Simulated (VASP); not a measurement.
Crystal: Ta2SiN2.

```xyz
5
Lattice="1.4618 0.8439 8.0219 -1.4618 0.8439 8.0219 0.0000 -1.6879 8.0219" Properties=species:S:1:pos:R:3 pbc="T T T"
Ta    0.0000    0.0000    5.1489
Ta    0.0000    0.0000   18.9169
Si    0.0000    0.0000    0.0000
N     0.0000    0.0000    9.0461
N     0.0000    0.0000   15.0197
```

The cell was built by a generator and needn't be a form met in nature.

- Program: VASP 6.6.1
- Task: relaxation of cell and atoms
- Functional: PBE
- Potentials or basis: VASP PAW PBE potentials, release 64 (Ta_pv, Si, N)
- Cutoff: 520 eV
- k mesh: 5 × 5 × 5
- Occupations: gaussian, width 0.15 eV
- Spin: no spin polarisation

At the start: pressure -8.9 GPa; volume 11.88 Å³/atom.

Problem. Where does the relaxation end?

Solution. Over 8 steps the energy falls by 154.8 meV/atom and the volume is 11.24 Å³/atom (-5.4 %); space group R-3m (No. 166, to 0.05 Å).

Step by step:
```csv
step,energy change (eV),largest force (eV/Å),pressure (GPa),volume (Å³)
1,0.0000,4.4305,-8.86,59.38
2,-0.4377,2.3928,14.67,53.88
3,-0.7653,0.2586,1.48,55.94
4,-0.7651,0.3100,1.03,56.01
5,-0.7708,0.0286,-1.71,56.61
6,-0.7726,0.1339,-1.06,56.41
7,-0.7732,0.1005,1.02,56.02
8,-0.7741,0.0421,0.39,56.18
```

Final structure:
```cif
data_structure
_symmetry_space_group_name_H-M 'P 1'
_symmetry_Int_Tables_number 1
_cell_length_a 8.1233
_cell_length_b 8.1233
_cell_length_c 8.1233
_cell_angle_alpha 20.248
_cell_angle_beta 20.248
_cell_angle_gamma 20.248
_cell_volume 56.18
loop_
_atom_site_label
_atom_site_type_symbol
_atom_site_fract_x
_atom_site_fract_y
_atom_site_fract_z
_atom_site_occupancy
Ta1 Ta 0.21982 0.21982 0.21982 1
Ta2 Ta 0.78018 0.78018 0.78018 1
Si1 Si 0.00000 0.00000 0.00000 1
N1 N 0.37647 0.37647 0.37647 1
N2 N 0.62353 0.62353 0.62353 1
```

Caveat: the k mesh is coarse (spacing up to 0.50 Å⁻¹), so the values aren't converged.

The PBE cell relaxation behind this (5 atoms in its input) took 4.2 min of wall time on one MPI rank of Intel Xeon Platinum 8375C (Ice Lake). Launch command: `mpirun -np 1 vasp_std > vasp.out`. The host was shared, so the time is rough.
